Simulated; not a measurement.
Structure search: one Hf2SiO4 candidate

Level of theory: DFT PBE, scalar-relativistic, plane waves, PAW. Cutoff 420 eV, Gaussian smearing, Γ-centred meshes. Cell and atoms relax first on a coarse mesh, the cell is then made exact in the group found at 0.06 to 0.08 Å, and last on a converged mesh; the steps can't lower the symmetry of their start. No spin polarisation.

The guess for Hf2SiO4 was made by a generator: species swapped into a database cell of VCr2Te4 (C2/m, No. 12), with Si on the V sites, Hf on the Cr sites and O on the Te sites. Its size is a rough estimate.

Space group C2/m (No. 12). a = 11.222 Å, b = 3.215 Å, c = 5.611 Å, α = 90.00°, β = 118.70°, γ = 90.00°
```tsv
atom	site	symmetry	x	y	z
Hf	4i	m	0.2404	0.5000	0.7231
Si	2a	2/m	0.0000	0.0000	0.0000
O	4i	m	0.3796	0.5000	0.5487
O	4i	m	0.1313	0.5000	0.9706
```

The zero of energy is the elements' standard structures at the same level (O₂ as a molecule); no fitted shifts are applied.

Q: Where does the relaxation end?

A: The symmetry stays C2/m (No. 12). The volume per atom grows by 20.9 %, from 12.7 to 15.3 Å³. The shortest distance goes from 2.18 Å (Hf–O) to 2.05 Å (Hf–O). The end is written in a standard setting, so origin, axes and order of atoms can differ from the start's. Conventional cell: a = 10.987 Å, b = 3.378 Å, c = 5.927 Å, β = 102.7°. Hf has 4 O at 2.05–2.17 Å, 2 O at 2.36 Å and 1 Si at 2.66 Å; Si has 4 O at 2.36 Å and 2 Hf at 2.66 Å; O on its first site is surrounded by 3 Hf at 2.05–2.17 Å; O on its second site is surrounded by 1 Hf at 2.12 Å, 2 Hf at 2.36 Å and 2 Si at 2.36 Å.

```yaml
crystal:
  lattice:
    - [5.49355, -1.68896, 0.00000]
    - [5.49355, 1.68896, 0.00000]
    - [-1.30034, 0.00000, 5.78243]
  atoms:
    - { symbol: Hf, position: [0.76747, 0.76747, 0.74892] }
    - { symbol: Hf, position: [0.23253, 0.23253, 0.25108] }
    - { symbol: Si, position: [0.00000, 0.00000, 0.00000] }
    - { symbol: O, position: [0.81409, 0.81409, 0.41194] }
    - { symbol: O, position: [0.18591, 0.18591, 0.58806] }
    - { symbol: O, position: [0.64797, 0.64797, 0.98481] }
    - { symbol: O, position: [0.35203, 0.35203, 0.01519] }
```

Q: Give its energy and gap.

A: The formation energy is −2.344 eV/atom and the gap on the 8×8×6 mesh of the 7-atom cell is 0.75 eV.

The last run used Gaussian smearing of 0.02 eV. These runs have no spin–orbit coupling, which can matter for Hf. Kohn–Sham gaps at this level usually fall short of measured ones. Symmetry constrained the relaxation, so the result can be a saddle point. Another cell of the same search, in P-3m1, lies 125 meV/atom lower, so this cell isn't the stable form at this level.

Time and hardware: 4 of the runs behind this (inputs of 7 atoms; 1 unconverged or failed) lasted 2 to 4.8 min of wall time each, on one thread of Intel Xeon at 2.5 GHz (Skylake/Cascade Lake). Launch command: `dft run input.yaml --threads 1 --pin off --max-ram 2560MiB --backend cpu --events-out ev --progress --plain --runs-dir out`. The hosts were shared with other jobs. The program was a development build.
